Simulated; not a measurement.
Elements on the sites of an ideal fcc lattice, at a guessed lattice constant:

```
CELL_PARAMETERS angstrom
-4.48638 -4.48638 0.00000
0.00000 4.48638 4.48638
-4.48638 4.48638 -4.48638
ATOMIC_POSITIONS crystal
Si 0.50000 0.00000 0.00000
Si 0.33333 0.16667 0.66667
Si 0.33333 0.66667 0.66667
Ca 0.50000 0.50000 0.00000
Ca 0.83333 0.66667 0.66667
Ca 0.66667 0.83333 0.33333
Ti 0.83333 0.16667 0.66667
Ti 0.66667 0.33333 0.33333
Ti 0.16667 0.33333 0.33333
Zn 0.00000 0.00000 0.00000
Zn 0.00000 0.50000 0.00000
Zn 0.16667 0.83333 0.33333
```

Cell and atoms were relaxed without symmetry on coarser meshes and computed once more. These are results of DFT PBE, scalar-relativistic, plane waves, PAW, not measurements.

Settings: cutoff 420 eV, Γ-centred mesh 7×6×5 on the computed 12-atom cell, Gaussian smearing of 0.10 eV; no spin polarisation.

The relaxation ran on 3×3×2 (shifted) and then 4×4×3 k points with a smearing of 0.1 eV, from sites shaken by 0.02 Å.

Q: What does the relaxation give?

A: A volume of 20.44 Å³/atom and no gap on the mesh. It lies 0.19 eV/atom below the elements' standard states (static lattices, no corrections for gases). The atoms leave their sites by 1.15 Å (root mean square) and 1.70 Å at most, and the cell stretches by up to 22.5 % at fixed volume, so the lattice hasn't survived.

```
Si Ca Ti Zn
1.0
    -3.62926   -4.06263   -0.07832
    -0.89244    5.03099    4.90608
    -4.27545    4.62899   -3.61203
Si Ca Ti Zn
3 3 3 3
Direct
  0.64280 0.19082 0.03243
  0.25908 0.14454 0.65220
  0.40637 0.78077 0.55049
  0.27073 0.45173 0.95409
  0.78637 0.55876 0.66060
  0.92660 0.95604 0.29960
  0.74905 0.07636 0.72922
  0.56791 0.18598 0.38641
  0.13927 0.41602 0.44285
  0.07480 0.89206 0.93028
  0.83160 0.54702 0.16027
  0.35373 0.80485 0.19740
```

Cost: 2 runs of about 7.8 core-minutes in all (earlier runs that led there not counted), on Intel Xeon 6975P-C (Granite Rapids) (shared hosts).